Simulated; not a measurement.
A single layer of Nb2NF2 after relaxation (a trial structure of the M2XT2 hcp type):

```xyz
5
Lattice="2.9514 0.0000 0.0000 -1.4757 2.5560 0.0000 0.0000 0.0000 35.0682" Properties=species:S:1:pos:R:3 pbc="T T F"
Nb    0.0000    1.7040   18.3431
Nb    1.4757    0.8520   15.6569
N     0.0000    0.0000   17.0000
F     0.0000    0.0000   19.8087
F     0.0000    0.0000   14.1913
```

The calculation used DFT PBE+D3(BJ), scalar-relativistic, plane waves, PAW. Plane waves to 420 eV, a k mesh through Γ of 15×15×1 on the computed 5-atom cell and Gaussian smearing (0.10 eV); no spin polarisation. No periodic images along c.

```yaml
Band_gap_on_the_sampled_k_points: none (metal)
Work_function: 4.35 eV
Bader_charges_e: Nb1 1.51, Nb2 1.51, N3 -1.60, F4 -0.71, F5 -0.71
```

Path Γ–M–K–Γ, 16 steps a segment; levels in eV from the Fermi level, bands counted among those of the PAW valence electrons:

```
k (1/Å) point band 22  band 23  band 24  band 25  band 26  band 27
  0.000      Γ    -0.99    -0.99    -0.26     0.57     0.57     1.00
  0.077           -1.15    -0.97    -0.13     0.52     0.55     1.01
  0.154           -1.46    -0.89     0.10     0.42     0.51     1.03
  0.231           -1.79    -0.77     0.16     0.47     0.48     1.04
  0.307           -2.07    -0.59     0.05     0.48     0.65     1.07
  0.384           -2.18    -0.37    -0.05     0.52     0.80     1.14
  0.461           -2.07    -0.12    -0.10     0.61     0.90     1.27
  0.538           -1.90    -0.13     0.21     0.73     0.99     1.41
  0.615           -1.71    -0.06     0.55     0.89     1.08     1.53
  0.691           -1.54     0.10     0.90     1.08     1.19     1.62
  0.768           -1.39     0.32     1.20     1.30     1.36     1.69
  0.845           -1.25     0.58     1.38     1.41     1.71     1.76
  0.922           -1.12     0.79     1.52     1.54     1.88     2.06
  0.999           -1.01     0.92     1.61     1.72     2.02     2.36
  1.075           -0.93     0.97     1.66     1.92     2.15     2.49
  1.152           -0.87     0.98     1.69     2.08     2.21     2.55
  1.229      M    -0.85     0.98     1.70     2.17     2.19     2.57
  1.273           -0.86     0.98     1.69     2.17     2.19     2.57
  1.318           -0.88     1.00     1.66     2.16     2.19     2.56
  1.362           -0.91     1.03     1.62     2.14     2.19     2.54
  1.407           -0.95     1.07     1.57     2.12     2.19     2.52
  1.451           -1.00     1.11     1.52     2.08     2.18     2.49
  1.495           -1.05     1.14     1.46     2.03     2.16     2.43
  1.540           -1.11     1.15     1.41     1.98     2.15     2.37
  1.584           -1.15     1.14     1.35     1.92     2.12     2.33
  1.628           -1.20     1.10     1.30     1.87     2.09     2.32
  1.673           -1.24     1.05     1.25     1.80     2.06     2.34
  1.717           -1.27     0.99     1.21     1.72     2.03     2.37
  1.761           -1.31     0.94     1.18     1.63     1.99     2.39
  1.806           -1.36     0.91     1.16     1.53     1.96     2.40
  1.850           -1.41     0.90     1.17     1.42     1.94     2.42
  1.894           -1.48     0.92     1.19     1.31     1.92     2.44
  1.939      K    -1.56     0.94     1.23     1.23     1.91     2.47
  2.027           -1.44     0.79     1.33     1.33     1.95     2.41
  2.116           -1.43     0.53     1.39     1.53     2.06     2.42
  2.205           -1.46     0.25     1.41     1.60     2.19     2.56
  2.293           -1.51     0.00     1.38     1.57     2.27     2.67
  2.382           -1.57    -0.21     1.35     1.50     2.28     2.60
  2.471           -1.65    -0.36     1.29     1.43     2.21     2.35
  2.560           -1.75    -0.45     1.21     1.34     1.95     2.00
  2.648           -1.87    -0.45     1.07     1.16     1.59     1.67
  2.737           -2.02    -0.38     0.79     0.83     1.34     1.51
  2.826           -2.19    -0.27     0.35     0.56     1.19     1.43
  2.914           -2.35    -0.18     0.02     0.36     1.02     1.36
  3.003           -2.31    -0.43     0.11     0.25     0.83     1.27
  3.092           -1.95    -0.68     0.23     0.28     0.60     1.18
  3.181           -1.56    -0.86     0.16     0.43     0.45     1.08
  3.269           -1.19    -0.96    -0.09     0.51     0.54     1.02
  3.358      Γ    -0.99    -0.99    -0.26     0.57     0.57     1.00
```

Spin polarisation was left out, and a magnetic state may lie lower.

The PBE+D3(BJ) single point behind this (5 atoms in its input) needed 71 s of wall time on one thread (processor not recorded). The program was a development build.
